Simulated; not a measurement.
The cell below belongs to a search over invented structures; it isn't taken from experiment.

Input and command of a plane-wave DFT calculation:

```yaml
crystal:
  lattice:
    - [4.10355352, 0.0, 0.0]
    - [0.0, 4.10355352, 0.0]
    - [0.0, 0.0, 4.32800085]
  atoms:
    - { symbol: Cu, position: [0.0, 0.0, 0.0], spin: 1.0 }
    - { symbol: Te, position: [0.5, 0.5, 0.5] }
    - { symbol: Br, position: [0.5, 0.5, 0.0] }
basis:
  ecutwfc: 420
kpoints:
  mp_grid: { grid: [4, 4, 4] }
hamiltonian:
  xc: pbe
scf:
  occupations: { method: gaussian, width: 0.1 }
  lower_state_search: "off"
output:
  forces: true
  stress: true
  eigenvalues: true
  populations: true
magnetization:
  spin_polarized: true
relax:
  adjacent_minimum: "off"
  f_tol: 0.04
  max_steps: 70
  cell: { stress_tol: 0.4 }
```

```bash
dft run input.yaml --threads 1 --pin off --max-ram 2048MiB --backend cpu --events-out ev --progress --plain --runs-dir out
```

Processor: Arm Neoverse V2, 1 thread, on a host shared with other jobs.

Problem. Estimate time, memory and problem size.

Solution. About 3 min, peak memory 0.42 GiB. It solves 26 bands at 18 k points (after reduction by symmetry) with about 1905 plane waves (on the last cell), in 415 SCF iterations over 31 ionic steps.
